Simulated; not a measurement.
The numbers come from plane-wave PAW DFT: PBE, no spin polarisation, 420 eV, 6×6×4 Γ-centred k points, cold occupations (width 0.0781 eV). Nothing was relaxed.

Computed maps in the lattice plane spanned by b (left to right, 4.74 Å, 14 points from zero) and c (bottom to top, 7.90 Å, 24 points from zero), 90° apart, at height 0.333 along a. The fields are smooth PAW ones with compensation charges, not the true ones near nuclei.

Valence density. Digits on a logarithmic scale: 0 up to 0.03 e/Å³, each further digit a factor of 1.6, 9 from 1.3 e/Å³ up:
```
23332111000011
23332210000011
23333221111112
34443322222222
44444333333333
44444444565544
44444445799754
44444457999964
33333357999964
32222346999964
22112235788643
21111234555432
22222234455432
32222334555543
33333345677654
43333457999865
43333468999975
43223468999975
42223468999975
32122456899764
22112345666654
22222234455433
22222222333322
22332111122111
```

ELF. Ten even steps from '0' (0.00) to '9' (0.71):
```
00110000111100
11111110000001
33433321111113
67777642222235
78888753322346
78888753222236
77777642211225
67777532000123
45555422000023
33333322000122
22222222211222
11111122222222
21111235566543
32222367877875
43223576545577
63334775312458
74335864000257
74335864000157
74225875100358
62113886433579
30001599766798
10000269999984
00000026899851
00110002444310
```

Q: The cell is SrZn$_{2}$Sb$_{2}$. Which atoms lie within 0.2 Å of this plane, and where (fractions of b and c)?

A: Zn at (0.67, 0.63), Sb at (0.67, 0.26). The whole cell:
```
Zn Sb Sr
1.0
     4.74062    0.00000    0.00000
    -2.37031    4.10550    0.00000
     0.00000    0.00000    7.89767
Zn Sb Sr
2 2 1
Direct
  0.33330 0.66670 0.62860
  0.66670 0.33330 0.37140
  0.33330 0.66670 0.25710
  0.66670 0.33330 0.74290
  0.00000 0.00000 0.00000
```

Origin: a known structure type with other elements, at an estimated volume, so it need not be a known compound.

The run behind this (5 atoms in its input) took 47 s (wall time) on one thread (processor not recorded). The program was a development build.
